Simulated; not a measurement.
**V₂N: computed properties**

Computed with an electronic-structure code, DFT PBE, scalar-relativistic, plane waves, PAW.

Cutoff 420 eV; k points 18×18×10 on the computed 3-atom cell (Γ-centred); Gaussian smearing, width 0.10 eV; no spin polarisation.

The structure is relaxed at this level of theory with its symmetry kept, and needn't be the ground state of this composition.

```
V N
1.0
     2.88185    0.00000    0.00000
    -1.44092    2.49575    0.00000
     0.00000    0.00000    4.42192
V N
2 1
Cartesian
  1.4409 0.8319 1.1023
  0.0000 1.6638 3.3196
  0.0000 0.0000 0.0000
```

Formation energy from the elements' standard states (uncorrected)?

-0.909 eV/atom.

Kohn–Sham band gap?

none (metal).

Density of states at the Fermi level?

1.8 states/eV per cell.

Orbital (Löwdin) character within 0.5 eV of the Fermi level?

V 3d 96 %.

Bader charge by site (e)?

V (2 in the cell) 0.83, N (1 in the cell) -1.66.

Spin polarisation was left out, and a magnetic state may lie lower.

The cell was found from a structure generator's guess, not taken from experiment. Löwdin shares on free-atom orbitals overweight diffuse shells.

Wall-clock times with 3 atoms in the input, where recorded: PBE cell relaxation, 44 s; PBE single point, 84 s. They ran on one thread of Intel Xeon Platinum 8259CL (Skylake/Cascade Lake). The times give a sense of scale, and aren't a controlled comparison. The hosts were shared, so the times are rough. The program was a development build.
